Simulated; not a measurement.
# ZrN: relaxing cell and atoms

The task, for ZrN: one run (relaxing cell and atoms).

Method: DFT PBE, scalar-relativistic, plane waves, PAW.

## (1) The structure to begin with

Symmetry: Fm-3m, No. 225, cubic system. Conventional cell: a = 4.580 Å, b = 4.580 Å, c = 4.580 Å, α = 90.00°, β = 90.00°, γ = 90.00°. Zr (site symmetry m-3m) has 6 N at 2.29 Å as nearest neighbours. N (site symmetry m-3m) has 6 Zr at 2.29 Å as nearest neighbours.

Coordinates:

```cif
data_structure
_symmetry_space_group_name_H-M 'P 1'
_symmetry_Int_Tables_number 1
_cell_length_a 7.9328
_cell_length_b 7.9328
_cell_length_c 7.9328
_cell_angle_alpha 109.471
_cell_angle_beta 109.471
_cell_angle_gamma 109.471
_cell_volume 384.29
loop_
_atom_site_label
_atom_site_type_symbol
_atom_site_fract_x
_atom_site_fract_y
_atom_site_fract_z
_atom_site_occupancy
Zr1 Zr 0.00000 0.25000 0.75000 1
Zr2 Zr 0.00000 0.50000 0.50000 1
Zr3 Zr 0.00000 0.75000 0.25000 1
Zr4 Zr 0.25000 0.00000 0.75000 1
Zr5 Zr 0.00000 0.00000 0.00000 1
Zr6 Zr 0.25000 0.25000 0.50000 1
Zr7 Zr 0.25000 0.50000 0.25000 1
Zr8 Zr 0.50000 0.75000 0.75000 1
Zr9 Zr 0.25000 0.75000 0.00000 1
Zr10 Zr 0.50000 0.00000 0.50000 1
Zr11 Zr 0.50000 0.25000 0.25000 1
Zr12 Zr 0.75000 0.50000 0.75000 1
Zr13 Zr 0.50000 0.50000 0.00000 1
Zr14 Zr 0.75000 0.75000 0.50000 1
Zr15 Zr 0.75000 0.00000 0.25000 1
Zr16 Zr 0.75000 0.25000 0.00000 1
N1 N 0.50000 0.75000 0.25000 1
N2 N 0.50000 0.00000 0.00000 1
N3 N 0.50000 0.25000 0.75000 1
N4 N 0.75000 0.50000 0.25000 1
N5 N 0.50000 0.50000 0.50000 1
N6 N 0.75000 0.75000 0.00000 1
N7 N 0.75000 0.00000 0.75000 1
N8 N 0.00000 0.25000 0.25000 1
N9 N 0.75000 0.25000 0.50000 1
N10 N 0.00000 0.50000 0.00000 1
N11 N 0.00000 0.75000 0.75000 1
N12 N 0.25000 0.00000 0.25000 1
N13 N 0.00000 0.00000 0.50000 1
N14 N 0.25000 0.25000 0.00000 1
N15 N 0.25000 0.50000 0.75000 1
N16 N 0.25000 0.75000 0.50000 1
```

## (2) Relaxing cell and atoms: ZrN, no spin

input.yaml

```yaml
crystal:
  lattice:
    - [-4.58, 4.58, 4.58]
    - [4.58, -4.58, 4.58]
    - [4.58, 4.58, -4.58]
  atoms:
    - { symbol: Zr, position: [0.0, 0.25, 0.75] }
    - { symbol: Zr, position: [0.0, 0.5, 0.5] }
    - { symbol: Zr, position: [0.0, 0.75, 0.25] }
    - { symbol: Zr, position: [0.25, 0.0, 0.75] }
    - { symbol: Zr, position: [0.0, 0.0, 0.0] }
    - { symbol: Zr, position: [0.25, 0.25, 0.5] }
    - { symbol: Zr, position: [0.25, 0.5, 0.25] }
    - { symbol: Zr, position: [0.5, 0.75, 0.75] }
    - { symbol: Zr, position: [0.25, 0.75, 0.0] }
    - { symbol: Zr, position: [0.5, 0.0, 0.5] }
    - { symbol: Zr, position: [0.5, 0.25, 0.25] }
    - { symbol: Zr, position: [0.75, 0.5, 0.75] }
    - { symbol: Zr, position: [0.5, 0.5, 0.0] }
    - { symbol: Zr, position: [0.75, 0.75, 0.5] }
    - { symbol: Zr, position: [0.75, 0.0, 0.25] }
    - { symbol: Zr, position: [0.75, 0.25, 0.0] }
    - { symbol: "N", position: [0.5, 0.75, 0.25] }
    - { symbol: "N", position: [0.5, 0.0, 0.0] }
    - { symbol: "N", position: [0.5, 0.25, 0.75] }
    - { symbol: "N", position: [0.75, 0.5, 0.25] }
    - { symbol: "N", position: [0.5, 0.5, 0.5] }
    - { symbol: "N", position: [0.75, 0.75, 0.0] }
    - { symbol: "N", position: [0.75, 0.0, 0.75] }
    - { symbol: "N", position: [0.0, 0.25, 0.25] }
    - { symbol: "N", position: [0.75, 0.25, 0.5] }
    - { symbol: "N", position: [0.0, 0.5, 0.0] }
    - { symbol: "N", position: [0.0, 0.75, 0.75] }
    - { symbol: "N", position: [0.25, 0.0, 0.25] }
    - { symbol: "N", position: [0.0, 0.0, 0.5] }
    - { symbol: "N", position: [0.25, 0.25, 0.0] }
    - { symbol: "N", position: [0.25, 0.5, 0.75] }
    - { symbol: "N", position: [0.25, 0.75, 0.5] }
scf:
  occupations: { method: gaussian, width: 0.1 }
output:
  forces: true
  stress: true
  eigenvalues: true
  write_density: true
  write_potential: true
  elf: true
  volumetric_format: npy
hamiltonian:
  xc: pbe
kpoints:
  mp_grid: { grid: [6, 6, 6] }
relax:
  f_tol: 0.01
  max_steps: 60
  cell: { stress_tol: 0.05 }
```

Launch:

```sh
> dft run input.yaml --threads 4 --pin off --max-ram 10240MiB --backend cpu --events-out ev --progress --plain --runs-dir out
```

What it wrote:

```text
Warning: RAYON_NUM_THREADS=4 ignored (pool sized by the plan → 4); use --threads N
Engine: dft, x86_64-unknown-linux-gnu
Pseudopotentials: kind: paw
Pseudopotential: Zr, paw, valence charge 12, recommended cutoff 420 eV (normal), Zr.paw
Pseudopotential: N, paw, valence charge 5, recommended cutoff 420 eV (normal), N.paw
Functional definition: PBE
  parameter kappa = 0.804
  parameter beta = 0.06672455060314922
  exchange = pbe_x(kappa = kappa, mu = beta*pi^2/3)
  correlation = pbe_c(beta = beta)
Crystal: 32 atoms, lattice volume = 384.288 Å³
Basis set: ecut = 420 eV, 7635 PW (Γ), exchange–correlation on 108×108×108 points (8 copies of the dense FFT grid, shifted against one another)
Bands: 168, of which v1, the nominal top of the filled ones, is band 136 counted from 1 (135 counted from 0)
Symmetry: 768 space group operations
Space group: Fm-3m (ITA 225), of the structure as read, at distance tolerance 7.3e-5 Å
k-points: 16 of 216
Non-local potential: Zr, projectors of the file, l = 0: 3, l = 1: 2, l = 2: 2, l = 3: 2
Non-local potential: N, projectors of the file, l = 0: 2, l = 1: 2, l = 2: 1
PAW form: soft (Blöchl's): semilocal exchange-correlation on the pseudo side does not see the compensation charge
PAW one-centre angular grid: Zr, 590 points (default); XC on 64 Gauss nodes
PAW one-centre angular grid: N, 110 points (default); XC on 64 Gauss nodes
Initial density: superposition of atomic densities (neutral atoms: chi_scale 0, normalization atom), corrected by the library's trained network
Initial wavefunctions: pseudopotential atomic-orbital guess
Functional: x = pbe(κ = 0.804, μ = 0.2195149727645171), c = pbe(β = 0.06672455060314922)
SCF iter   1: F=—  HF=-73140.995021 eV  |F-HF|=—  |Δ(HF+E_count)|=         —  Δρ=1.05e-3  dr2=4.33e-3  ethr=1.77e-3  ⟨swp⟩=4.6  Hψ=9901  notcnv=0  defer=6
preconditioner: auto → Kerker (q_TF=auto, 2.576 Å⁻¹)  [metal: Δε(μ)=0.065 eV  Ē_g=17.268 eV  σ=0.100 eV  W_gap=0.35  n_scr=134 (ndim 8)  ℏωp=29.3 eV  f_vac=0.000  D(μ)=8.90/eV (n_scr^D=54)]
SCF iter   2: F=—  HF=-73140.986712 eV  |F-HF|=—  |Δ(HF+E_count)|=   8.31e-3  Δρ=4.06e-4  dr2=3.63e-4  ethr=1.59e-6  ⟨swp⟩=2.0  Hψ=5273  notcnv=0  defer=8
SCF iter   3: F=—  HF=-73140.987127 eV  |F-HF|=—  |Δ(HF+E_count)|=   4.15e-4  Δρ=1.95e-4  dr2=8.92e-5  ethr=1.33e-7  ⟨swp⟩=2.8  Hψ=4528  notcnv=0  defer=8
SCF iter   4: F=—  HF=-73140.986961 eV  |F-HF|=—  |Δ(HF+E_count)|=   1.67e-4  Δρ=3.15e-5  dr2=2.19e-6  ethr=3.28e-8  ⟨swp⟩=2.0  Hψ=4279  notcnv=0  defer=8
SCF iter   5: F=—  HF=-73140.986962 eV  |F-HF|=—  |Δ(HF+E_count)|=   1.15e-6  Δρ=6.99e-6  dr2=1.95e-7  ethr=8.04e-10  ⟨swp⟩=2.2  Hψ=4176  notcnv=0  defer=8
SCF iter   6: F=-73140.986962 eV  HF=-73140.986962 eV  |F-HF|=2.76e-10  |Δ(HF+E_count)|=   2.47e-8  Δρ=1.57e-6  dr2=5.05e-9  ethr=3.68e-11  ⟨swp⟩=12.6  Hψ=15905  notcnv=0
SCF 1 converged in 6 iterations: F = -73140.986962 eV  dr2 = 5.05e-9
relax step   1: F+E_penalty+E_count = -73140.98696193 eV  Δ(F+E_penalty+E_count) = +0.000e0 eV  max|allowed force component| = 1.592e-28 eV/Å  Δτ_max = 0.0000 Å  P = +2.416 GPa  Ω = 384.288 Å³  (6 SCF iters, dr2 threshold 1.00e-7 eV, accepted)
[... 12 lines left out ...]
relax step   2: F+E_penalty+E_count = -73140.98473571 eV  Δ(F+E_penalty+E_count) = +2.226e-3 eV  max|allowed force component| = 1.274e-28 eV/Å  Δτ_max = 0.0000 Å  P = -1.741 GPa  Ω = 390.616 Å³  energy of the carried Pulay correction = -1.440e-2 eV  (5 SCF iters, dr2 threshold 3.20e-6 eV, accepted)
[... 8 lines left out ...]
relax step   3: F+E_penalty+E_count = -73141.00563548 eV  Δ(F+E_penalty+E_count) = -2.090e-2 eV  max|allowed force component| = 7.167e-29 eV/Å  Δτ_max = 0.0000 Å  P = -0.027 GPa  Ω = 387.940 Å³  energy of the carried Pulay correction = -8.338e-3 eV  (4 SCF iters, dr2 threshold 3.20e-6 eV, accepted)
[... 9 lines left out ...]
relax step   4: F+E_penalty+E_count = -73141.01439491 eV  Δ(F+E_penalty+E_count) = -8.759e-3 eV  max|allowed force component| = 6.661e-29 eV/Å  Δτ_max = 0.0000 Å  P = +0.008 GPa  Ω = 387.940 Å³  stress off target by 7.96e-3 GPa  SCF on the basis re-selected at this cell (its energy is not comparable with the rows above)  (5 SCF iters)
basis re-selected at this cell: Δ(F+E_penalty+E_count) = -8.759e-3 eV, ΔP = +0.035 GPa vs the last step (what re-selecting the basis moved, of the pressure what is left beyond the Pulay correction that the steps carried, after the strain that the cell walked since its last selection, with what the two solves' SCF thresholds leave and, on support functions, any second-order correction that the steps lacked; it is no measure of the basis error at this ecutwfc). This SCF's stress stands 7.96e-3 GPa from its target on what of the cell is left free (relax.cell.stress_tol is 5.00e-2 GPa) and its largest allowed force component is 6.66e-29 eV/Å (relax.f_tol is 1.00e-2 eV/Å): within both
SCF converged after 5 iterations
Free energy (F): -73141.014395 eV
Harris-Foulkes:  -73141.014395 eV  (|F-HF|=2.91e-11)
Internal energy: -73140.969233 eV  (E = F + TS)
E sigma→0 (E₀):  -73140.991814 eV
Entropy (-TS):   -0.045162 eV (-1.411 meV/atom)
Fermi energy:    17.571591 eV
--- Per-component energies (eV) ---
  E_band       = -446.829412
  E_kinetic    = 7474.428514
  E_local      = -10022.876731  (includes V_loc(G=0)·N_el)
  E_nonlocal   = 1970.340228
  E_hartree    = 3016.675973
  E_xc         = -3586.722163
  E_vxc        = -4329.846809  (∫ρ·V_xc dr)
  E_paw        = -49286.432866  (= ΣΔE_a)
  E_vpaw       = -1572.228182  (= ΣTr[D̂ρ^β])
  E_aug_tail   = 0.001888  (compensation charges beyond the density's cutoff)
  E_ewald      = -22706.384077
  E_smearing   = -0.045162  (= −TS)
  E_closure    = -0.000000  (closes the sum)
  Σ components = -73141.014395   (vs F -73141.014395, Δ=0.00e0)
--- Forces (eV/Å), atoms counted from 1 ---
  atom   1  Zr     0.00000000    -0.00000000    -0.00000000
  atom   2  Zr     0.00000000    -0.00000000    -0.00000000
  atom   3  Zr     0.00000000    -0.00000000    -0.00000000
  atom   4  Zr     0.00000000     0.00000000     0.00000000
  atom   5  Zr     0.00000000     0.00000000     0.00000000
  atom   6  Zr     0.00000000     0.00000000     0.00000000
  atom   7  Zr     0.00000000     0.00000000    -0.00000000
  atom   8  Zr     0.00000000    -0.00000000    -0.00000000
  atom   9  Zr     0.00000000    -0.00000000    -0.00000000
  atom  10  Zr     0.00000000    -0.00000000     0.00000000
  atom  11  Zr     0.00000000    -0.00000000    -0.00000000
  atom  12  Zr     0.00000000    -0.00000000    -0.00000000
  atom  13  Zr     0.00000000    -0.00000000    -0.00000000
  atom  14  Zr     0.00000000    -0.00000000     0.00000000
  atom  15  Zr     0.00000000    -0.00000000     0.00000000
  atom  16  Zr     0.00000000    -0.00000000    -0.00000000
  atom  17  N     -0.00000000    -0.00000000    -0.00000000
  atom  18  N      0.00000000    -0.00000000     0.00000000
  atom  19  N     -0.00000000    -0.00000000    -0.00000000
  atom  20  N     -0.00000000    -0.00000000     0.00000000
  atom  21  N     -0.00000000    -0.00000000     0.00000000
  atom  22  N     -0.00000000    -0.00000000    -0.00000000
  atom  23  N     -0.00000000    -0.00000000    -0.00000000
  atom  24  N     -0.00000000     0.00000000    -0.00000000
  atom  25  N     -0.00000000    -0.00000000    -0.00000000
  atom  26  N     -0.00000000    -0.00000000    -0.00000000
  atom  27  N     -0.00000000    -0.00000000     0.00000000
  atom  28  N     -0.00000000    -0.00000000     0.00000000
  atom  29  N     -0.00000000     0.00000000    -0.00000000
  atom  30  N     -0.00000000    -0.00000000    -0.00000000
  atom  31  N      0.00000000    -0.00000000    -0.00000000
  atom  32  N     -0.00000000    -0.00000000    -0.00000000
  max |Σ_I F_I| component: 5.78e-28 eV/Å
--- Stress (GPa, compression-positive) ---
        0.007959       0.000000      -0.000000
       -0.000000       0.007959      -0.000000
        0.000000      -0.000000       0.007959
  P = ⅓ Tr σ = 0.0080 GPa (0.080 kbar)
--- Band table (eV; the first three rows and the last of 16) ---
  k-point 0: bands = ["-32.0374", "-31.9004", "-31.9004", "-31.9004", "-31.9004", "-31.9004", "-31.9004", "-31.9004", "-31.9004", "-31.9004", "-31.9004", "-31.9004", "-31.9004", "-31.8556", "-31.8556", "-31.8556", "-10.5697", "-10.5697", "-10.5697", "-10.4781", "-10.4781", "-10.4781", "-10.4781", "-10.4781", "-10.4781", "-10.4781", "-10.4781", "-10.4781", "-10.4781", "-10.4781", "-10.4781", "-10.0738", "-10.0738", "-10.0738", "-10.0738", "-10.0738", "-10.0738", "-10.0738", "-10.0738", "-10.0738", "-10.0738", "-10.0738", "-10.0738", "-10.0150", "-10.0150", "-10.0150", "-10.0150", "-10.0150", "-10.0150", "-9.7599", "-9.7599", "-9.7599", "-9.7599", "-9.7599", "-9.7599", "-9.7599", "-9.7599", "-9.7599", "-9.7599", "-9.7599", "-9.7599", "-9.6660", "-9.6660", "-9.6660", "1.3085", "1.8472", "1.8472", "1.8472", "2.8979", "2.8979", "2.8979", "2.8979", "2.8979", "2.8979", "2.8979", "2.8979", "2.8979", "2.8979", "2.8979", "2.8979", "10.8910", "10.8910", "10.8910", "10.8910", "10.8910", "10.8910", "10.8910", "10.8910", "10.8910", "10.8910", "10.8910", "10.8910", "12.1962", "12.1962", "12.1962", "12.1962", "12.1962", "12.1962", "12.1962", "12.1962", "12.1962", "12.1962", "12.1962", "12.1962", "12.8889", "12.8889", "12.8889", "12.8889", "12.8889", "12.8889", "12.8889", "12.8889", "12.8889", "12.8889", "12.8889", "12.8889", "12.9948", "12.9948", "12.9948", "14.1125", "14.1125", "14.1125", "14.4040", "14.4040", "14.4040", "14.4040", "14.4040", "14.4040", "14.9148", "14.9148", "14.9148", "17.1688", "17.1688", "17.1688", "19.1349", "19.1349", "19.1973", "19.1973", "19.1973", "19.1973", "19.1973", "19.1973", "19.1973", "19.1973", "19.1973", "19.1973", "19.1973", "19.1973", "19.3493", "19.3493", "19.3493", "19.3493", "19.3493", "19.3493", "19.3493", "19.3493", "19.3493", "19.3493", "19.3493", "19.3493", "20.3284", "20.3284", "20.3284", "20.3284", "20.3284", "20.3284", "20.3284", "20.3284"]
[... 3 lines left out ...]
--- Relaxed structure (3 steps of the walk, 3 accepted, 1 SCFs on fresh bases) ---
  F+E_penalty+E_count = -73141.01439491 eV   max|allowed force component| = 6.661e-29 eV/Å   (the final SCF, on the basis selected at the relaxed cell)
  cell:  # Å, volume = 387.9400 Å³
    - [-4.594463888675157, 4.594463888675157, 4.594463888675157]
    - [4.594463888675157, -4.594463888675157, 4.594463888675157]
    - [4.594463888675157, 4.594463888675157, -4.594463888675157]
  atoms:
    - { symbol: Zr, position: [0.0, 0.25, 0.75] }
    - { symbol: Zr, position: [7.817670223658234e-34, 0.5, 0.5] }
    - { symbol: Zr, position: [0.0, 0.75, 0.25] }
    - { symbol: Zr, position: [0.25, 0.0, 0.75] }
    - { symbol: Zr, position: [2.4855631276891305e-35, -4.397666383937195e-35, -1.266180232314847e-36] }
    - { symbol: Zr, position: [0.25, 0.25, 0.5] }
    - { symbol: Zr, position: [0.25, 0.5, 0.25] }
    - { symbol: Zr, position: [0.5, 0.75, 0.75] }
    - { symbol: Zr, position: [0.25, 0.75, 0.0] }
    - { symbol: Zr, position: [0.5, 2.9803529900312123e-33, 0.5] }
    - { symbol: Zr, position: [0.5, 0.25, 0.25] }
    - { symbol: Zr, position: [0.75, 0.5, 0.75] }
    - { symbol: Zr, position: [0.5, 0.5, 1.300329822568272e-33] }
    - { symbol: Zr, position: [0.75, 0.75, 0.5] }
    - { symbol: Zr, position: [0.75, 0.0, 0.25] }
    - { symbol: Zr, position: [0.75, 0.25, 0.0] }
    - { symbol: N, position: [0.5, 0.75, 0.25] }
    - { symbol: N, position: [0.5, 0.0, 0.0] }
    - { symbol: N, position: [0.5, 0.25, 0.75] }
    - { symbol: N, position: [0.75, 0.5, 0.25] }
    - { symbol: N, position: [0.5, 0.5, 0.5] }
    - { symbol: N, position: [0.7500000000000001, 0.7500000000000001, 1.9964639205033256e-33] }
    - { symbol: N, position: [0.7500000000000001, 4.591457824742253e-33, 0.7500000000000001] }
    - { symbol: N, position: [4.320844170738026e-34, 0.25, 0.25] }
    - { symbol: N, position: [0.75, 0.25, 0.5] }
    - { symbol: N, position: [0.0, 0.5, 0.0] }
    - { symbol: N, position: [1.2083238783037717e-33, 0.7500000000000001, 0.7500000000000001] }
    - { symbol: N, position: [0.25, 1.5547538256822256e-33, 0.25] }
    - { symbol: N, position: [0.0, 0.0, 0.5] }
    - { symbol: N, position: [0.25, 0.25, 6.948679177027363e-34] }
    - { symbol: N, position: [0.25, 0.5, 0.75] }
    - { symbol: N, position: [0.25, 0.75, 0.5] }
```

It took 3.4 min on 4 threads of AMD EPYC (Zen 3), shared host; peak memory 2.1 GiB.

The steps of the relaxation:

| step | energy from step 1 (eV/cell) | largest force component (eV/Å) | pressure (GPa) | volume (Å³) |
| --- | --- | --- | --- | --- |
| 1 | 0.0000 | 0.0000 | 2.42 | 384.29 |
| 2 | 0.0022 | 0.0000 | -1.74 | 390.62 |
| 3 | -0.0187 | 0.0000 | -0.03 | 387.94 |
| 4 | -0.0274 | 0.0000 | 0.01 | 387.94 |

Step 1 is the start. Step 4 repeats the geometry before it on a plane-wave basis chosen anew for that cell, so its energy need not be comparable with the rows above.

|  | before | after | change |
| --- | --- | --- | --- |
| a (Å) | 7.933 | 7.958 | +0.3 % |
| b (Å) | 7.933 | 7.958 | +0.3 % |
| c (Å) | 7.933 | 7.958 | +0.3 % |
| volume (Å³/atom) | 12.01 | 12.12 | +1.0 % |
| shortest distance (Å) | 2.290 | 2.297 | +0.3 % |
| space group (0.01 Å) | Fm-3m | Fm-3m | same |

Forces and stress were held to the start's 768 operations: a distortion of lower symmetry was not tested.

Density in a lattice plane of the grid's cell (edges 7.96 and 7.96 Å, at 0.000 of the third edge), which holds Zr and N.

Ten even steps from '0' (0.12 e/Å³) to '9' (4.16 e/Å³):
```
972000000036631000000169
310000000012100000000124
000001342100000000121000
000027996100000013663000
000169696100000037873000
000169972000000036631000
000124310000000012100000
121000000001342100000000
663000000027996100000013
873000000169696100000037
631000000169972000000036
100000000124310000000012
000000121000000001342100
000013663000000027996100
000037873000000169696100
000036631000000169972000
000012100000000124310000
342100000000121000000001
996100000013663000000027
696100000037873000000169
```
Columns run along the first of these edges and rows up along the second, over one cell in 24 and 20 even steps from the bottom left corner. Atoms in the plane (fractional): Zr at (0.25, 0.75), Zr at (0.00, 1.00), Zr at (0.50, 0.50), Zr at (0.75, 0.25), N at (0.50, 0.00), N at (0.75, 0.75), N at (0.25, 0.25), N at (1.00, 0.50).

ELF in the same plane.

Ten even steps from ' ' (0.00) to '@' (0.80):
```
%%@@##....::....--%%@@%%##@@@@++::::::::..++@@%%
@@++..............--%%@@@@%%==::::--++++::::**@@
..........++@@@@**::::++++--::::==%%@@@@%%--....
..::....##@@%%%%@@++..::::::::++@@@@##%%@@%%--..
::....==@@**  **@@==....::::==%%@@++  ++@@%%==::
::::..++@@%%%%@@##....::....--%%@@%%##@@@@++::::
++++::::**@@@@++..............--%%@@@@%%==::::--
@@@@%%--..............++@@@@**::::++++--::::==%%
##%%@@%%--....::....##@@%%%%@@++..::::::::++@@@@
  ++@@%%==::::....==@@**  **@@==....::::==%%@@++
##@@@@++::::::::..++@@%%%%@@##....::....--%%@@%%
@@%%==::::--++++::::**@@@@++..............--%%@@
++--::::==%%@@@@%%--..............++@@@@**::::++
::::::++@@@@##%%@@%%--....::....##@@%%%%@@++..::
::::==%%@@++  ++@@%%==::::....==@@**  **@@==....
....--%%@@%%##@@@@++::::::::..++@@%%%%@@##....::
......--%%@@@@%%==::::--++++::::**@@@@++........
@@@@**::::++++--::::==%%@@@@%%--..............++
%%%%@@++..::::::::++@@@@##%%@@%%--....::....##@@
  **@@==....::::==%%@@++  ++@@%%==::::....==@@**
```
Columns run along the first of these edges and rows up along the second, over one cell in 24 and 20 even steps from the bottom left corner. Atoms in the plane (fractional): Zr at (0.25, 0.75), Zr at (0.00, 1.00), Zr at (0.50, 0.50), Zr at (0.75, 0.25), N at (0.50, 0.00), N at (0.75, 0.75), N at (0.25, 0.25), N at (1.00, 0.50).

Both are smooth fields of the valence electrons: close to the nuclei they are not physical.

The highest ELF values outside the cores: 0.82 in the shell around N, 0.7 Å from N.

## (3) Results

| step | volume (Å³/atom) | pressure (GPa) | energy (eV) | gap on the mesh (eV) | time |
| --- | --- | --- | --- | --- | --- |
| 2 | 12.12 | 0.0 | -73140.992 | 0.00 | 3.4 min |

| quantity | value |
| --- | --- |
| relaxed cell, step 2 (conventional) | a = 4.594 Å, b = 4.594 Å, c = 4.594 Å, α = 90.00°, β = 90.00°, γ = 90.00° |

**Reading.** The values hold for the settings typed; their convergence was not tested in this session.
